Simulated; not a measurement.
All numbers below come from DFT PBE, scalar-relativistic, plane waves, PAW. Settings: cutoff 420 eV, Γ-centred meshes spaced at most about 0.3 Å⁻¹ (2π included), Gaussian smearing. No spin polarisation.

These are static total energies at zero pressure.

Two relaxed structures of LiPbF₃:

1.

```
CELL_PARAMETERS angstrom
4.80821 0.00000 0.00000
0.00000 4.80821 0.00000
0.00000 0.00000 4.80821
ATOMIC_POSITIONS crystal
Li 0.50000 0.50000 0.50000
Pb 0.00000 0.00000 0.00000
F 0.50000 0.00000 0.00000
F 0.00000 0.50000 0.00000
F 0.00000 0.00000 0.50000
```

2.

```
CELL_PARAMETERS angstrom
3.93055 0.00000 0.00000
0.00000 3.93055 0.00000
0.00000 0.00000 3.93055
ATOMIC_POSITIONS crystal
Li 0.00000 0.00000 0.00000
Pb 0.50000 0.50000 0.50000
F 0.50000 0.00000 0.00000
F 0.00000 0.50000 0.00000
F 0.00000 0.00000 0.50000
```

Task: Which form is favoured at zero pressure, and by what margin per atom?

Result: Cell 2 is lower, by 0.45 eV/atom. Cell 1 has the cubic perovskite type, space group Pm-3m (No. 221), 22.2 Å³/atom and a gap of 1.91 eV on its mesh; cell 2 has the cubic perovskite type, space group Pm-3m (No. 221), 12.1 Å³/atom and a gap of 3.89 eV. Counting F atoms around Li and Pb (those within 1.25 times the shortest such distance or 1.15 times the sum of covalent radii; the shortest distance is added where it is long for a bond), cell 1 has Li 12 from 3.4 Å, Pb 6 from 2.4 Å and cell 2 has Li 6, Pb 12 from 2.8 Å. The denser one is the lower, and pressure would at first widen the difference. Both come from invented guesses. Checks on cell 2: imaginary modes on a 2×2×2 q mesh (to 123i cm⁻¹).

Spin–orbit coupling, which can matter for Pb, is left out. Kohn–Sham gaps at this level usually fall short of measured ones. The missing spin–orbit coupling can work the other way here. Cells relaxed within their symmetry can be saddle points.
